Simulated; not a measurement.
The following input was run with an electronic-structure code.

```yaml
crystal:
  lattice:
    - [5.099354, 2.475314, -2.229943]
    - [2.668447, 5.260742, 2.777597]
    - [5.26948, -2.48708, 2.558429]
  atoms:
    - { symbol: O, position: [0.4383973866, 0.3154947987, 0.5796007317] }
    - { symbol: O, position: [0.7685865053, 0.6139190676, 0.6869088308] }
    - { symbol: O, position: [0.9176999927, 0.3461707564, 0.0701503929] }
    - { symbol: O, position: [0.3080823982, 0.6652270773, 0.1060866073] }
    - { symbol: O, position: [0.6662616496, 0.9732778204, 0.185968353] }
    - { symbol: O, position: [0.1723497741, 0.0691253938, 0.6261597707] }
    - { symbol: O, position: [0.4055100881, 0.0146036093, 0.9065534218] }
    - { symbol: O, position: [0.6958430146, 0.2450309434, 0.8413582964] }
    - { symbol: O, position: [0.9357033211, 0.0002080753, 0.4121834693] }
    - { symbol: O, position: [0.1114710149, 0.4083635314, 0.3210798209] }
    - { symbol: O, position: [0.5341398892, 0.6523184488, 0.4102467229] }
    - { symbol: O, position: [0.0528142135, 0.6972946321, 0.8351137106] }
    - { symbol: Hf, position: [0.0272502098, 0.0111938717, 0.9635287149] }
    - { symbol: Hf, position: [0.2892522025, 0.3728547846, 0.9724987486] }
    - { symbol: Hf, position: [0.6476058595, 0.7086559248, 0.0506723068] }
    - { symbol: Ta, position: [0.5903274285, 0.9472785839, 0.5212705687] }
    - { symbol: Ta, position: [0.8178184653, 0.3245928939, 0.5166364135] }
    - { symbol: Ta, position: [0.1382206909, 0.6408307362, 0.4807923611] }
basis:
  ecutwfc: 420
kpoints:
  mp_grid: { grid: [7, 6, 6] }
hamiltonian:
  xc: pbe
scf:
  occupations: { method: gaussian, width: 0.1 }
  n_extra_bands: 9
output:
  forces: true
  stress: true
  eigenvalues: true
  populations: true
  dos:
    method: { smearing: { sigma: 0.1, scheme: gaussian } }
    projected: true
    de: 0.02
  write_density: true
  write_potential: true
  elf: true
  volumetric_format: npy
```

Launched with
```bash
dft run input.yaml --threads 4 --pin off --max-ram 9216MiB --backend cpu --events-out ev --progress --plain --runs-dir out
```

The calculation used DFT PBE, scalar-relativistic, plane waves, PAW.

From the run's log, abridged:

```
scf.n_extra_bands = 9 over 95 filled bands (N_el = 189.0): the run solves 104 bands
Pseudopotentials: kind: paw
Pseudopotential: O, paw, valence charge 6, recommended cutoff 420 eV (normal)
Pseudopotential: Hf, paw, valence charge 26, recommended cutoff 420 eV (normal)
Pseudopotential: Ta, paw, valence charge 13, recommended cutoff 420 eV (normal)
Functional definition: PBE
Crystal: 18 atoms, lattice volume = 199.808 Å³
Basis set: ecut = 420 eV, 3915 PW (Γ), exchange–correlation on 90×90×90 points (8 copies of the dense FFT grid, shifted against one another)
Bands: 104, of which v1, the nominal top of the filled ones, is band 95 counted from 1 (94 counted from 0)
Symmetry: 1 space group operations
Space group: P1 (ITA 1), of the structure as read, at distance tolerance 5.8e-5 Å
k-points: 128 of 252 (time reversal used)
Initial density: superposition of atomic densities (neutral atoms: chi_scale 0, normalization atom), corrected by the library's trained network
Initial wavefunctions: pseudopotential atomic-orbital guess
Functional: x = pbe(κ = 0.804, μ = 0.21951497), c = pbe(β = 0.06672455)
SCF iter   1: F=—  HF=-83792.259281 eV  |F-HF|=—  |Δ(HF+E_count)|=         —  Δρ=1.06e-2  dr2=3.47e-1  ethr=1.77e-3  ⟨swp⟩=4.5  Hψ=52096  notcnv=0
SCF iter   2: F=—  HF=-83792.232041 eV  |F-HF|=—  |Δ(HF+E_count)|=   2.72e-2  Δρ=6.65e-3  dr2=7.67e-2  ethr=1.84e-4  ⟨swp⟩=2.1  Hψ=22369  notcnv=0  defer=353
SCF iter   3: F=—  HF=-83792.217663 eV  |F-HF|=—  |Δ(HF+E_count)|=   1.44e-2  Δρ=3.05e-3  dr2=3.33e-2  ethr=4.06e-5  ⟨swp⟩=2.0  Hψ=24208  notcnv=0  defer=353
SCF iter   4: F=—  HF=-83792.213773 eV  |F-HF|=—  |Δ(HF+E_count)|=   3.89e-3  Δρ=1.79e-3  dr2=1.30e-2  ethr=1.76e-5  ⟨swp⟩=2.0  Hψ=19262  notcnv=0  defer=353
SCF iter   5: F=—  HF=-83792.212276 eV  |F-HF|=—  |Δ(HF+E_count)|=   1.50e-3  Δρ=7.78e-4  dr2=1.76e-3  ethr=6.87e-6  ⟨swp⟩=2.0  Hψ=18689  notcnv=0  defer=353
SCF iter   6: F=—  HF=-83792.212066 eV  |F-HF|=—  |Δ(HF+E_count)|=   2.10e-4  Δρ=3.49e-4  dr2=2.86e-4  ethr=9.31e-7  ⟨swp⟩=2.0  Hψ=19679  notcnv=0  defer=353
SCF iter   7: F=—  HF=-83792.212050 eV  |F-HF|=—  |Δ(HF+E_count)|=   1.63e-5  Δρ=1.82e-4  dr2=9.98e-5  ethr=1.51e-7  ⟨swp⟩=2.0  Hψ=19585  notcnv=0  defer=353
SCF iter   8: F=—  HF=-83792.211967 eV  |F-HF|=—  |Δ(HF+E_count)|=   8.28e-5  Δρ=9.00e-5  dr2=2.55e-5  ethr=5.28e-8  ⟨swp⟩=2.0  Hψ=17757  notcnv=0  defer=353
SCF iter   9: F=—  HF=-83792.211966 eV  |F-HF|=—  |Δ(HF+E_count)|=   1.55e-6  Δρ=5.05e-5  dr2=7.46e-6  ethr=1.35e-8  ⟨swp⟩=2.0  Hψ=16168  notcnv=0  defer=353
SCF iter  10: F=—  HF=-83792.211965 eV  |F-HF|=—  |Δ(HF+E_count)|=   6.04e-7  Δρ=2.86e-5  dr2=2.51e-6  ethr=3.95e-9  ⟨swp⟩=2.1  Hψ=17150  notcnv=0  defer=353
SCF iter  11: F=—  HF=-83792.211965 eV  |F-HF|=—  |Δ(HF+E_count)|=   2.03e-7  Δρ=1.32e-5  dr2=4.64e-7  ethr=1.33e-9  ⟨swp⟩=2.0  Hψ=20111  notcnv=0  defer=353
SCF iter  12: F=-83792.211965 eV  HF=-83792.211965 eV  |F-HF|=6.67e-8  |Δ(HF+E_count)|=   3.93e-8  Δρ=5.00e-6  dr2=5.72e-8  ethr=5.29e-11  ⟨swp⟩=12.4  Hψ=109232  notcnv=0
SCF 1 converged in 12 iterations: F = -83792.211965 eV  dr2 = 5.72e-8
SCF converged after 12 iterations
Free energy (F): -83792.211965 eV
Harris-Foulkes:  -83792.211965 eV  (|F-HF|=6.67e-8)
Internal energy: -83792.175475 eV  (E = F + TS)
E sigma→0 (E₀):  -83792.193720 eV
Entropy (-TS):   -0.036490 eV (-2.027 meV/atom)
Fermi energy:    16.987870 eV
--- Per-component energies (eV) ---
  E_band       = -370.987077
  E_kinetic    = 4464.252732
  E_local      = -23260.395756  (includes V_loc(G=0)·N_el)
  E_nonlocal   = -3112.323058
  E_hartree    = 10284.394422
  E_xc         = -2440.133816
  E_vxc        = -2540.027565  (∫ρ·V_xc dr)
  E_paw        = -47867.854485  (= ΣΔE_a)
  E_vpaw       = 3508.688311  (= ΣTr[D̂ρ^β])
  E_aug_tail   = 0.030117  (compensation charges beyond the density's cutoff)
  E_ewald      = -21860.145632
  E_smearing   = -0.036490  (= −TS)
--- Forces (eV/Å), atoms counted from 1 ---
  atom   1  O      0.01391849     0.01251058    -0.01725064
  atom   2  O      0.02184998    -0.00041706    -0.01421486
  atom   3  O     -0.00470210    -0.01808616    -0.01492306
  atom   4  O      0.00667262    -0.00250721     0.01343414
  atom   5  O      0.00419883    -0.00184482    -0.00324475
  atom   6  O     -0.00658552     0.00881518     0.00252913
  atom   7  O     -0.00345911    -0.00174181    -0.00610065
  atom   8  O     -0.00363698    -0.00194744     0.00227295
  atom   9  O     -0.02617745    -0.01263449     0.02142356
  atom  10  O      0.00672072    -0.00193150     0.00102730
  atom  11  O     -0.01963514    -0.00236988     0.00871154
  atom  12  O     -0.01188283     0.00527663     0.01009929
  atom  13  Hf     0.00498419     0.00621725     0.01661945
  atom  14  Hf     0.00112373    -0.00734098    -0.00137121
  atom  15  Hf     0.00026875     0.00519224    -0.00369619
  atom  16  Ta    -0.00007636     0.01857881     0.00615934
  atom  17  Ta     0.01423016     0.00425357    -0.01839700
  atom  18  Ta     0.00236256    -0.01007662    -0.00302020
--- Stress (GPa, compression-positive) ---
        0.078775      -0.025654       0.000083
       -0.025654       0.109657       0.103029
        0.000083       0.103029       0.171333
  P = ⅓ Tr σ = 0.1199 GPa (1.199 kbar)
--- Band table (eV; the first three rows and the last of 128) ---
  k-point 0: bands = ["-53.8815", "-52.9758", "-52.9126", "-47.0620", "-47.0223", "-46.9509", "-20.4765", "-20.4391", "-20.2922", "-19.7652", "-19.6535", "-19.5781", "-19.4812", "-19.3929", "-19.0778", "-16.0169", "-15.9302", "-15.8707", "-15.8496", "-15.8011", "-15.7499", "-15.7062", "-15.6420", "-15.6206", "-4.9446", "-3.8557", "-3.5353", "-3.4298", "-3.3851", "-3.1746", "-3.0703", "-2.9255", "-2.9023", "-2.8529", "-2.6784", "-2.3967", "3.0507", "3.0527", "3.0715", "3.0751", "3.0794", "3.0826", "3.0874", "3.0956", "3.1024", "3.1079", "3.1172", "3.1200", "3.1237", "3.1384", "3.1704", "3.1748", "3.1878", "3.1958", "3.2048", "3.2188", "3.2432", "7.8231", "8.2392", "8.3606", "8.4936", "8.7042" ...
  k-point 1: bands = ["-53.8815", "-52.9758", "-52.9126", "-47.0620", "-47.0223", "-46.9509", "-20.4760", "-20.4390", "-20.2921", "-19.7647", "-19.6534", "-19.5778", "-19.4810", "-19.3929", "-19.0778", "-16.0176", "-15.9317", "-15.8720", "-15.8501", "-15.8021", "-15.7498", "-15.7069", "-15.6421", "-15.6206", "-4.8615", "-3.8967", "-3.5274", "-3.4278", "-3.3655", "-3.1797", "-3.0856", "-2.9642", "-2.9040", "-2.8521", "-2.6982", "-2.4067", "3.0507", "3.0526", "3.0710", "3.0748", "3.0792", "3.0827", "3.0872", "3.0957", "3.1025", "3.1080", "3.1171", "3.1200", "3.1240", "3.1383", "3.1702", "3.1746", "3.1878", "3.1956", "3.2049", "3.2189", "3.2416", "7.8722", "8.2571", "8.3302", "8.4823", "8.5758" ...
  k-point 2: bands = ["-53.8815", "-52.9758", "-52.9126", "-47.0620", "-47.0223", "-46.9509", "-20.4749", "-20.4389", "-20.2919", "-19.7639", "-19.6533", "-19.5772", "-19.4805", "-19.3927", "-19.0777", "-16.0191", "-15.9347", "-15.8748", "-15.8509", "-15.8040", "-15.7494", "-15.7083", "-15.6422", "-15.6205", "-4.6380", "-4.0432", "-3.5296", "-3.4088", "-3.3192", "-3.2023", "-3.1056", "-3.0030", "-2.9329", "-2.8626", "-2.7332", "-2.4270", "3.0506", "3.0524", "3.0700", "3.0744", "3.0792", "3.0825", "3.0869", "3.0959", "3.1027", "3.1082", "3.1169", "3.1199", "3.1245", "3.1381", "3.1700", "3.1740", "3.1878", "3.1953", "3.2050", "3.2192", "3.2383", "7.9373", "8.2578", "8.3750", "8.4960", "8.6273" ...
  k-point 127: bands = ["-53.8815", "-52.9756", "-52.9128", "-47.0617", "-47.0224", "-46.9512", "-20.4745", "-20.4380", "-20.2918", "-19.7648", "-19.6504", "-19.5647", "-19.4966", "-19.3765", "-19.0955", "-16.0006", "-15.9570", "-15.8776", "-15.8498", "-15.8105", "-15.7166", "-15.6892", "-15.6712", "-15.6350", "-4.2231", "-3.8434", "-3.6626", "-3.5769", "-3.4589", "-3.2126", "-3.1351", "-3.0629", "-2.9540", "-2.8561", "-2.8176", "-2.5236", "3.0521", "3.0541", "3.0678", "3.0714", "3.0830", "3.0855", "3.0888", "3.0949", "3.0986", "3.1060", "3.1153", "3.1204", "3.1236", "3.1399", "3.1722", "3.1734", "3.1870", "3.1966", "3.2011", "3.2224", "3.2283", "8.1678", "8.3374", "8.4340", "8.5139", "8.734 ...
--- Löwdin populations: 18 sites ---
  site symbol q [e]
     0      O      6.7004
     1      O      6.6585
     2      O      6.6826
     3      O      6.6971
     4      O      6.6708
     5      O      6.6612
     6      O      6.6679
     7      O      6.5953
     8      O      6.6257
     9      O      6.6205
    10      O      6.6965
    11      O      6.6796
    12     Hf     24.5881
    13     Hf     24.5943
    14     Hf     24.6006
    15     Ta     11.5954
    16     Ta     11.3735
    17     Ta     11.6634
  spilling = 0.003326 (of n_electrons = 189.000000)
```

The calculation finished and met its thresholds.

The run took 4 min on 4 threads of Intel(R) Xeon(R) Processor @ 2.50GHz (Skylake/Cascade Lake), on a shared host, peak memory 2.1 GiB.

Spin-orbit coupling is left out, which matters for the bands of heavy elements. Spin polarisation was left out, and a magnetic state may lie lower.